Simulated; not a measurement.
Computed with an electronic-structure code, DFT PBE, scalar-relativistic, plane waves, PAW. Settings: cutoff 420 eV, Γ-centred meshes spaced at most about 0.3 Å⁻¹, and about 0.25 Å⁻¹ or finer for metals (2π included), Gaussian smearing. No spin polarisation.

Each guess is relaxed in cell and atoms at zero pressure, on a coarse mesh first where it starts far from rest and then on a converged one. The steps can't lower the symmetry of the start, but it can rise. Energies are static (0 K, no zero-point motion).

Two unrelaxed guesses for Hf2Si3N:

A.

```
CELL_PARAMETERS angstrom
3.75964 0.00000 0.00000
-1.87982 3.25594 0.00000
0.00000 0.00000 8.57082
ATOMIC_POSITIONS crystal
Hf 0.33333 0.66667 0.18860
Hf 0.66667 0.33333 0.81140
Si 0.33333 0.66667 0.77687
Si 0.66667 0.33333 0.22313
Si 0.00000 0.00000 0.00000
N 0.00000 0.00000 0.50000
```

B.

```
CELL_PARAMETERS angstrom
2.37200 -5.01839 0.00000
2.37200 5.01839 0.00000
0.00000 0.00000 3.73548
ATOMIC_POSITIONS crystal
Hf 0.65497 0.34503 0.50000
Hf 0.34503 0.65497 0.50000
Si 0.14539 0.85461 0.50000
Si 0.85461 0.14539 0.50000
Si 0.50000 0.50000 0.00000
N 0.00000 0.00000 0.00000
```

**Question.** Do they relax into the same structure? If not, which is lower?

**Answer.** No. B ends lower, by 122 meV/atom. A: P-3m1 at 17.5 Å³/atom → P-3m1 at 16.1 Å³/atom; B: Cmmm at 14.8 Å³/atom → Cmmm at 15.9 Å³/atom. Counting Hf or Si atoms around N (for each partner element, those within 1.25 times its shortest distance or 1.15 times the sum of covalent radii, where it is the nearest in units of that sum or under 1.3; the shortest distance is added where it is long for a bond), the end of A has N 12 from 2.3 Å and the end of B has N 4. The end of A holds Si–Si nets (shortest 2.43 Å); in the end of B the shortest Si–Si distance is 2.66 Å, near bonding range too. End of A. Conventional cell: a = 3.854 Å, c = 7.504 Å. Around Hf lie 7 Si at 2.68–2.84 Å and 3 N at 3.17 Å; around Si on a site of symmetry 3m lie 3 N at 2.28 Å, 3 Si at 2.43 Å and 4 Hf at 2.74–2.84 Å; N has 6 Si at 2.28 Å and 6 Hf at 3.17 Å; 1 more site not described. End of B. Conventional cell: a = 5.274 Å, b = 12.773 Å, c = 2.833 Å. Around Hf lie 5 Si at 2.66–2.84 Å, 2 Hf at 2.83 Å and 2 Hf at 3.08 Å; Si on a site of symmetry m2m is surrounded by 2 N at 1.94 Å, 1 Hf at 2.66 Å, 1 Si at 2.66 Å, 2 Si at 2.83 Å, 2 Hf at 2.84 Å and 4 Si at 3.28 Å; N is surrounded by 4 Si at 1.94 Å and 2 Si at 2.64 Å; 1 more site not described.

Ends held by symmetry can be saddle points. Neither end is the lowest form computed: that has space group P-3m1 (No. 164) and lies 100 meV/atom below the better end. Even the lowest of the cells shown lies +0.09 eV/atom against the elements. Spin–orbit coupling, which can matter for Hf, is left out. A magnetic state wasn't ruled out in cells without spin, among them Cmmm, P-3m1.

Some structure types and database cells were kept out of the candidates from the start, so a known form may be missing.
